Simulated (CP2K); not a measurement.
**PBE/SZV on ZnSiP2: a test of settings**

Aim: start from a run with usual settings and see what each changed setting does to the results.

Program: CP2K 2026.2. Level of theory: PBE/SZV, atoms fixed, no spin polarisation. These are calculated values, not measurements.

## (1) The structure to begin with

Symmetry: P-4m2, No. 115, tetragonal system. The conventional cell has a = 3.722 Å, b = 3.722 Å, c = 5.448 Å, α = 90.00°, β = 90.00°, γ = 90.00°. Around Zn (site symmetry -4m2) lie 4 P at 2.33 Å. P (site symmetry 2mm) is surrounded by 2 Si at 2.28 Å and 2 Zn at 2.33 Å. Si (site symmetry -4m2) has 4 P at 2.28 Å as nearest neighbours.

As a file:

```cif
data_structure
_symmetry_space_group_name_H-M 'P 1'
_symmetry_Int_Tables_number 1
_cell_length_a 3.7218
_cell_length_b 3.7218
_cell_length_c 5.4480
_cell_angle_alpha 90.000
_cell_angle_beta 90.000
_cell_angle_gamma 90.000
_cell_volume 75.47
loop_
_atom_site_label
_atom_site_type_symbol
_atom_site_fract_x
_atom_site_fract_y
_atom_site_fract_z
_atom_site_occupancy
Zn1 Zn 0.00000 0.00000 0.00000 1
P1 P 0.00000 0.50000 0.25772 1
Si1 Si 0.50000 0.50000 0.50000 1
P2 P 0.50000 0.00000 0.74228 1
```

The structure type (II-IV-V2 ordering on zincblende lattice) is imposed and need not be the compound's stable one.

## (2) The reference run

A small atomic basis brings errors of its own in gap and pressure, and the grid adds noise to the pressure.

File run.inp:

```
&GLOBAL
 PROJECT run
 RUN_TYPE ENERGY_FORCE
 PRINT_LEVEL LOW
&END GLOBAL
&FORCE_EVAL
 METHOD QS
 STRESS_TENSOR ANALYTICAL
 &DFT
  BASIS_SET_FILE_NAME BASIS_MOLOPT
  POTENTIAL_FILE_NAME GTH_POTENTIALS
  &QS
   EXTRAPOLATION USE_GUESS
  &END QS
  &MGRID
   CUTOFF 500
   REL_CUTOFF 50
  &END MGRID
  &XC
   &XC_FUNCTIONAL PBE
   &END XC_FUNCTIONAL
  &END XC
  &KPOINTS
   SCHEME MONKHORST-PACK 5 5 5
   SYMMETRY F
   FULL_GRID F
  &END KPOINTS
  &SCF
   ADDED_MOS 10
   EPS_SCF 1e-6
   MAX_SCF 80
   &DIAGONALIZATION
   &END DIAGONALIZATION
   &MIXING
    METHOD BROYDEN_MIXING
    ALPHA 0.3
   &END MIXING
   &SMEAR
    METHOD FERMI_DIRAC
    ELECTRONIC_TEMPERATURE [K] 232
   &END SMEAR
   &PRINT
    &ITERATION_INFO
    &END ITERATION_INFO
   &END PRINT
  &END SCF
  &PRINT
   &BAND_STRUCTURE
    FILE_NAME bands.bs
    ADDED_MOS 6
    &KPOINT_SET
     UNITS B_VECTOR
     SPECIAL_POINT 0.00000000 0.00000000 0.00000000
     NPOINTS 0
    &END KPOINT_SET
    &KPOINT_SET
     UNITS B_VECTOR
     SPECIAL_POINT 0.00000000 0.50000000 0.00000000
     NPOINTS 0
    &END KPOINT_SET
    &KPOINT_SET
     UNITS B_VECTOR
     SPECIAL_POINT 0.50000000 0.50000000 0.00000000
     NPOINTS 0
    &END KPOINT_SET
    &KPOINT_SET
     UNITS B_VECTOR
     SPECIAL_POINT 0.00000000 0.00000000 0.50000000
     NPOINTS 0
    &END KPOINT_SET
    &KPOINT_SET
     UNITS B_VECTOR
     SPECIAL_POINT 0.00000000 0.50000000 0.50000000
     NPOINTS 0
    &END KPOINT_SET
    &KPOINT_SET
     UNITS B_VECTOR
     SPECIAL_POINT 0.50000000 0.50000000 0.50000000
     NPOINTS 0
    &END KPOINT_SET
    &KPOINT_SET
     UNITS B_VECTOR
     SPECIAL_POINT 0.00000000 0.00000000 0.16927100
     NPOINTS 0
    &END KPOINT_SET
   &END BAND_STRUCTURE
  &END PRINT
 &END DFT
 &SUBSYS
  &CELL
   A 3.72183784 0.00000000 0.00000000
   B -0.00000000 3.72183784 0.00000000
   C -0.00000000 0.00000000 5.44798165
  &END CELL
  &COORD
   SCALED
   Zn 0.00000000 0.00000000 0.00000000
   P 0.00000000 0.50000000 0.25772308
   Si 0.50000000 0.50000000 0.50000000
   P 0.50000000 0.00000000 0.74227692
  &END COORD
  &KIND Zn
   BASIS_SET SZV-MOLOPT-SR-GTH
   POTENTIAL GTH-PBE
  &END KIND
  &KIND P
   BASIS_SET SZV-MOLOPT-SR-GTH
   POTENTIAL GTH-PBE
  &END KIND
  &KIND Si
   BASIS_SET SZV-MOLOPT-SR-GTH
   POTENTIAL GTH-PBE
  &END KIND
 &END SUBSYS
 &PRINT
  &STRESS_TENSOR
  &END STRESS_TENSOR
  &FORCES
  &END FORCES
 &END PRINT
&END FORCE_EVAL
```

Command:

```sh
$ cp2k.psmp -i run.inp
```

Log, cut to the lines that bear on the results:

```text
[...]
 CP2K| version string:                                       CP2K version 2026.2
[...]
                             - Atoms:                                          4
[...]
                             - Spherical basis functions:                     21
[...]
 Number of electrons:                                                         26
[...]
     1 NoMix/Diag. 0.30E+00    0.2     1.50552891       -77.6647284302 -7.77E+01
[...]
    12 Broy./Diag. 0.30E+00    0.2     0.00000038       -77.5759692233 -4.47E-06
  *** SCF run converged in    12 steps ***
[...]
  Overlap energy of the core charge distribution:               0.00000000222771
  Self energy of the core charge distribution:               -122.71000654976631
  Core Hamiltonian energy:                                     35.18727470888870
  Hartree energy:                                              23.63620563645882
  Exchange-correlation energy:                                -13.68944302109409
  Electronic entropic energy:                                  -0.00000000000010
  Fermi energy:                                                 0.24092616163536
  Total energy:                                               -77.57596922328526
  Total energy (extrapolated to T->0):                        -77.57596922328520
[...]
 ENERGY| Total FORCE_EVAL ( QS ) energy [hartree]            -77.575970464033588
 FORCES| Atomic forces [hartree/bohr]
 FORCES|   Atom     x               y               z               |f|
 FORCES|      1  2.63549389E-08  2.50705824E-08  2.40805581E-08   4.36232758E-08
 FORCES|      2  3.58869074E-11 -3.55006672E-11 -1.88363426E-02   1.88363426E-02
 FORCES|      3  7.43803034E-12  6.76522750E-12  2.71014637E-09   2.71016502E-09
 FORCES|      4 -2.28490708E-10  6.64157498E-11  1.88363401E-02   1.88363401E-02
 FORCES| Sum     2.61697732E-08  2.51082627E-08  2.42185828E-08
 FORCES| Total atomic force                                       4.36098801E-08
 STRESS| Analytical stress tensor [bar]
 STRESS|                        x                   y                   z
 STRESS|      x        1.10475559100E+05   5.41586281884E-03   7.85301094800E-03
 STRESS|      y        5.41586281884E-03   1.10475555727E+05   5.62443469487E-03
 STRESS|      z        7.85301094800E-03   5.62443469487E-03   1.13831219569E+05
 STRESS| 1/3 Trace                                             1.11594111465E+05
 STRESS| Determinant                                           1.38929282195E+15
[...]
```

Wall time 3.6 s (2 threads of Arm Neoverse V2, shared host); peak memory 0.26 GiB.

Gap 1.47 eV; pressure 11.2 GPa.

## (3) Change: KPOINTS = 3x3x3

Changes to run.inp since step 2:

```diff
@@ -23,3 +23,3 @@
   &KPOINTS
-   SCHEME MONKHORST-PACK 5 5 5
+   SCHEME MONKHORST-PACK 3 3 3
    SYMMETRY F
```

Command:

```sh
$ cp2k.psmp -i run.inp
```

Log, cut to the lines that bear on the results:

```text
[...]
 CP2K| version string:                                       CP2K version 2026.2
[...]
                             - Atoms:                                          4
[...]
                             - Spherical basis functions:                     21
[...]
 Number of electrons:                                                         26
[...]
     1 NoMix/Diag. 0.30E+00    0.1     1.99807765       -77.6647284302 -7.77E+01
[...]
    12 Broy./Diag. 0.30E+00    0.2     0.00000039       -77.5657929205 -5.04E-06
  *** SCF run converged in    12 steps ***
[...]
  Overlap energy of the core charge distribution:               0.00000000222771
  Self energy of the core charge distribution:               -122.71000654976631
  Core Hamiltonian energy:                                     35.21179885729880
  Hartree energy:                                              23.62588076680085
  Exchange-correlation energy:                                -13.69346599708134
  Electronic entropic energy:                                  -0.00000000000000
  Fermi energy:                                                 0.25955450730812
  Total energy:                                               -77.56579292052029
  Total energy (extrapolated to T->0):                        -77.56579292052029
[...]
 ENERGY| Total FORCE_EVAL ( QS ) energy [hartree]            -77.565794171793556
 FORCES| Atomic forces [hartree/bohr]
 FORCES|   Atom     x               y               z               |f|
 FORCES|      1  2.63763401E-08  2.51002183E-08  2.42636134E-08   4.37544878E-08
 FORCES|      2  3.54724018E-11 -3.61130385E-11 -1.68090477E-02   1.68090477E-02
 FORCES|      3  5.65766564E-12  6.03299755E-12  1.90846342E-09   1.90848134E-09
 FORCES|      4 -2.27933893E-10  6.52428126E-11  1.68090458E-02   1.68090458E-02
 FORCES| Sum     2.61895362E-08  2.51353810E-08  2.42476924E-08
 FORCES| Total atomic force                                       4.36535196E-08
[...]
```

It took 2.8 s on 2 threads of Arm Neoverse V2, shared host; peak memory 0.26 GiB.

Against the reference run the gap moves by -0.01 eV and the energy by +69.2 meV/atom.

## (4) Change: ALPHA = 0.6

Changes to run.inp since step 3:

```diff
@@ -23,3 +23,3 @@
   &KPOINTS
-   SCHEME MONKHORST-PACK 3 3 3
+   SCHEME MONKHORST-PACK 5 5 5
    SYMMETRY F
@@ -35,3 +35,3 @@
     METHOD BROYDEN_MIXING
-    ALPHA 0.3
+    ALPHA 0.6
    &END MIXING
```

Command:

```sh
$ cp2k.psmp -i run.inp
```

Log, cut to the lines that bear on the results:

```text
[...]
 CP2K| version string:                                       CP2K version 2026.2
[...]
                             - Atoms:                                          4
[...]
                             - Spherical basis functions:                     21
[...]
 Number of electrons:                                                         26
[...]
     1 NoMix/Diag. 0.60E+00    0.2     1.50552891       -77.6647284302 -7.77E+01
[...]
     9 Broy./Diag. 0.60E+00    0.2     0.00000071       -77.5759658224  4.45E-06
  *** SCF run converged in     9 steps ***
[...]
  Overlap energy of the core charge distribution:               0.00000000222771
  Self energy of the core charge distribution:               -122.71000654976631
  Core Hamiltonian energy:                                     35.18727508246268
  Hartree energy:                                              23.63620817376201
  Exchange-correlation energy:                                -13.68944253110475
  Electronic entropic energy:                                  -0.00000000000010
  Fermi energy:                                                 0.24092610292537
  Total energy:                                               -77.57596582241875
  Total energy (extrapolated to T->0):                        -77.57596582241869
[...]
 ENERGY| Total FORCE_EVAL ( QS ) energy [hartree]            -77.575970464033531
 FORCES| Atomic forces [hartree/bohr]
 FORCES|   Atom     x               y               z               |f|
 FORCES|      1  2.63549380E-08  2.50705835E-08  2.40804842E-08   4.36232350E-08
 FORCES|      2  3.58862585E-11 -3.55009701E-11 -1.88363322E-02   1.88363322E-02
 FORCES|      3  7.43832953E-12  6.76603096E-12  2.71021479E-09   2.71023345E-09
 FORCES|      4 -2.28490054E-10  6.64157015E-11  1.88363296E-02   1.88363296E-02
 FORCES| Sum     2.61697725E-08  2.51082642E-08  2.42185914E-08
 FORCES| Total atomic force                                       4.36098853E-08
[...]
```

Run time: 2.9 s. Hardware: 2 threads of Arm Neoverse V2, shared host; peak memory 0.26 GiB.

Against the reference run the gap moves by 0.00 eV and the energy by 0.0 meV/atom.

## (5) Change: XC_FUNCTIONAL = PADE

Changes to run.inp since step 4:

```diff
@@ -19,3 +19,3 @@
   &XC
-   &XC_FUNCTIONAL PBE
+   &XC_FUNCTIONAL PADE
    &END XC_FUNCTIONAL
@@ -35,3 +35,3 @@
     METHOD BROYDEN_MIXING
-    ALPHA 0.6
+    ALPHA 0.3
    &END MIXING
```

Command:

```sh
$ cp2k.psmp -i run.inp
```

Log, cut to the lines that bear on the results:

```text
[...]
 CP2K| version string:                                       CP2K version 2026.2
[...]
                             - Atoms:                                          4
[...]
                             - Spherical basis functions:                     21
[...]
 Number of electrons:                                                         26
[...]
     1 NoMix/Diag. 0.30E+00    0.2     1.44882240       -77.4113702940 -7.74E+01
[...]
    12 Broy./Diag. 0.30E+00    0.2     0.00000100       -77.3250269723 -2.15E-05
  *** SCF run converged in    12 steps ***
[...]
  Overlap energy of the core charge distribution:               0.00000000222771
  Self energy of the core charge distribution:               -122.71000654976631
  Core Hamiltonian energy:                                     35.09549635481594
  Hartree energy:                                              23.70755927124518
  Exchange-correlation energy:                                -13.41807605086955
  Electronic entropic energy:                                  -0.00000000000000
  Fermi energy:                                                 0.26736189090971
  Total energy:                                               -77.32502697234705
  Total energy (extrapolated to T->0):                        -77.32502697234705
[...]
 ENERGY| Total FORCE_EVAL ( QS ) energy [hartree]            -77.325031859731979
 FORCES| Atomic forces [hartree/bohr]
 FORCES|   Atom     x               y               z               |f|
 FORCES|      1  2.71143911E-08  2.57067702E-08  2.48411620E-08   4.48677119E-08
 FORCES|      2  3.76639070E-11 -3.64980952E-11 -2.53806951E-02   2.53806951E-02
 FORCES|      3  8.40306030E-12  7.14510225E-12  2.87253552E-09   2.87255670E-09
 FORCES|      4 -2.22657960E-10  7.11778832E-11  2.53806923E-02   2.53806923E-02
 FORCES| Sum     2.69378001E-08  2.57485951E-08  2.49503118E-08
 FORCES| Total atomic force                                       4.48458837E-08
[...]
```

It took 3.1 s on 2 threads of Arm Neoverse V2, shared host; peak memory 0.26 GiB.

Totals of another method or basis aren't compared here.

## (6) Change: XC_FUNCTIONAL = OLYP

Changes to run.inp since step 5:

```diff
@@ -19,3 +19,3 @@
   &XC
-   &XC_FUNCTIONAL PADE
+   &XC_FUNCTIONAL OLYP
    &END XC_FUNCTIONAL
```

Command:

```sh
$ cp2k.psmp -i run.inp
```

Log, cut to the lines that bear on the results:

```text
[...]
 CP2K| version string:                                       CP2K version 2026.2
[...]
                             - Atoms:                                          4
[...]
                             - Spherical basis functions:                     21
[...]
 Number of electrons:                                                         26
[...]
     1 NoMix/Diag. 0.30E+00    0.2     1.52548765       -77.6852877456 -7.77E+01
[...]
    12 Broy./Diag. 0.30E+00    0.2     0.00000055       -77.5955613237 -1.05E-05
  *** SCF run converged in    12 steps ***
[...]
  Overlap energy of the core charge distribution:               0.00000000222771
  Self energy of the core charge distribution:               -122.71000654976631
  Core Hamiltonian energy:                                     35.24928446668211
  Hartree energy:                                              23.59030509706623
  Exchange-correlation energy:                                -13.72514433991437
  Electronic entropic energy:                                  -0.00000000000000
  Fermi energy:                                                 0.24620764612275
  Total energy:                                               -77.59556132370462
  Total energy (extrapolated to T->0):                        -77.59556132370462
[...]
 ENERGY| Total FORCE_EVAL ( QS ) energy [hartree]            -77.595563190692189
 FORCES| Atomic forces [hartree/bohr]
 FORCES|   Atom     x               y               z               |f|
 FORCES|      1  2.59695950E-08  2.46738862E-08  2.36243143E-08   4.29107067E-08
 FORCES|      2  3.58835556E-11 -3.73549241E-11 -1.59660568E-02   1.59660568E-02
 FORCES|      3  6.46165823E-12  6.18775693E-12  2.60297577E-09   2.60299114E-09
 FORCES|      4 -2.42104285E-10  6.63676225E-11  1.59660544E-02   1.59660544E-02
 FORCES| Sum     2.57698359E-08  2.47090867E-08  2.38341179E-08
 FORCES| Total atomic force                                       4.29265487E-08
[...]
```

It took 3.4 s on 2 threads of Arm Neoverse V2, shared host; peak memory 0.27 GiB.

Totals of another method or basis aren't compared here.

## (7) Change: CUTOFF = 200

Changes to run.inp since step 6:

```diff
@@ -15,3 +15,3 @@
   &MGRID
-   CUTOFF 500
+   CUTOFF 200
    REL_CUTOFF 50
@@ -19,3 +19,3 @@
   &XC
-   &XC_FUNCTIONAL OLYP
+   &XC_FUNCTIONAL PBE
    &END XC_FUNCTIONAL
```

Command:

```sh
$ cp2k.psmp -i run.inp
```

Log, cut to the lines that bear on the results:

```text
[...]
 CP2K| version string:                                       CP2K version 2026.2
[...]
                             - Atoms:                                          4
[...]
                             - Spherical basis functions:                     21
[...]
 Number of electrons:                                                         26
[...]
     1 NoMix/Diag. 0.30E+00    0.2     1.50362943       -77.6778223929 -7.77E+01
[...]
    12 Broy./Diag. 0.30E+00    0.2     0.00000038       -77.5891513889 -4.67E-06
  *** SCF run converged in    12 steps ***
[...]
  Overlap energy of the core charge distribution:               0.00000000222771
  Self energy of the core charge distribution:               -122.71000654976631
  Core Hamiltonian energy:                                     35.18503764661868
  Hartree energy:                                              23.63714710020526
  Exchange-correlation energy:                                -13.70132958820139
  Electronic entropic energy:                                  -0.00000000000029
  Fermi energy:                                                 0.27177399815117
  Total energy:                                               -77.58915138891635
  Total energy (extrapolated to T->0):                        -77.58915138891621
[...]
 ENERGY| Total FORCE_EVAL ( QS ) energy [hartree]            -77.589152675568741
 FORCES| Atomic forces [hartree/bohr]
 FORCES|   Atom     x               y               z               |f|
 FORCES|      1  3.98934379E-09  3.65183178E-09  3.89130187E-09   6.66280493E-09
 FORCES|      2  6.64313145E-11  7.68281219E-11 -1.89875028E-02   1.89875028E-02
 FORCES|      3  1.86240821E-12  1.71257104E-11  2.75232794E-09   2.75238185E-09
 FORCES|      4  2.96874624E-11  7.51576893E-11  1.89875003E-02   1.89875003E-02
 FORCES| Sum     4.08732498E-09  3.82094330E-09  4.16657828E-09
 FORCES| Total atomic force                                       6.97611695E-09
[...]
```

Wall time 3.1 s (2 threads of Arm Neoverse V2, shared host); peak memory 0.17 GiB.

Against the reference run the gap moves by -0.01 eV and the energy by -89.7 meV/atom.

## (8) Change: ALPHA = 1.5

Changes to run.inp since step 7:

```diff
@@ -15,3 +15,3 @@
   &MGRID
-   CUTOFF 200
+   CUTOFF 500
    REL_CUTOFF 50
@@ -35,3 +35,3 @@
     METHOD BROYDEN_MIXING
-    ALPHA 0.3
+    ALPHA 1.5
    &END MIXING
```

Command:

```sh
$ cp2k.psmp -i run.inp
```

Log, cut to the lines that bear on the results:

```text
[...]
 CP2K| version string:                                       CP2K version 2026.2
[...]
                             - Atoms:                                          4
[...]
                             - Spherical basis functions:                     21
[...]
 Number of electrons:                                                         26
[...]
     1 NoMix/Diag. 0.15E+01    0.2     1.50552891       -77.6647284302 -7.77E+01
[...]
    11 Broy./Diag. 0.15E+01    0.2     0.00000044       -77.5759708617 -1.20E-06
  *** SCF run converged in    11 steps ***
[...]
  Overlap energy of the core charge distribution:               0.00000000222771
  Self energy of the core charge distribution:               -122.71000654976631
  Core Hamiltonian energy:                                     35.18727297100661
  Hartree energy:                                              23.63620590621190
  Exchange-correlation energy:                                -13.68944319135957
  Electronic entropic energy:                                  -0.00000000000010
  Fermi energy:                                                 0.24092619333345
  Total energy:                                               -77.57597086167976
  Total energy (extrapolated to T->0):                        -77.57597086167971
[...]
 ENERGY| Total FORCE_EVAL ( QS ) energy [hartree]            -77.575970464033617
 FORCES| Atomic forces [hartree/bohr]
 FORCES|   Atom     x               y               z               |f|
 FORCES|      1  2.63549376E-08  2.50705832E-08  2.40806235E-08   4.36233115E-08
 FORCES|      2  3.58861247E-11 -3.55005866E-11 -1.88363264E-02   1.88363264E-02
 FORCES|      3  7.43829365E-12  6.76518629E-12  2.71008760E-09   2.71010626E-09
 FORCES|      4 -2.28491127E-10  6.64172490E-11  1.88363239E-02   1.88363239E-02
 FORCES| Sum     2.61697709E-08  2.51082651E-08  2.42185927E-08
 FORCES| Total atomic force                                       4.36098855E-08
[...]
```

Wall time 3.4 s (2 threads of Arm Neoverse V2, shared host); peak memory 0.27 GiB.

Against the reference run the gap moves by 0.00 eV and the energy by 0.0 meV/atom.

## (9) What moved

| change | ends | gap (eV) | energy (meV/atom) | pressure (GPa) | time |
| --- | --- | --- | --- | --- | --- |
| none | converged | 1.47 | 0 | 11.2 | 3.6 s |
| KPOINTS = 3x3x3 | converged | -0.01 | +69.2 | +0.4 | 2.8 s |
| ALPHA = 0.6 | converged | 0.00 | 0.0 | 0.0 | 2.9 s |
| XC_FUNCTIONAL = PADE | converged | -0.07 | – | -3.3 | 3.1 s |
| XC_FUNCTIONAL = OLYP | converged | +0.08 | – | -0.2 | 3.4 s |
| CUTOFF = 200 | converged | -0.01 | -89.7 | +0.1 | 3.1 s |
| ALPHA = 1.5 | converged | 0.00 | 0.0 | 0.0 | 3.4 s |

The first row holds values, the others changes from it. Keys are the program's: temperature in eV (tblite) or K (CP2K), cutoffs in Ry, CUTOFP in Å. Among the numerical settings, CUTOFF = 200 moves the energy most (-89.7 meV/atom). The changed runs test settings; they are no properties of the crystal.
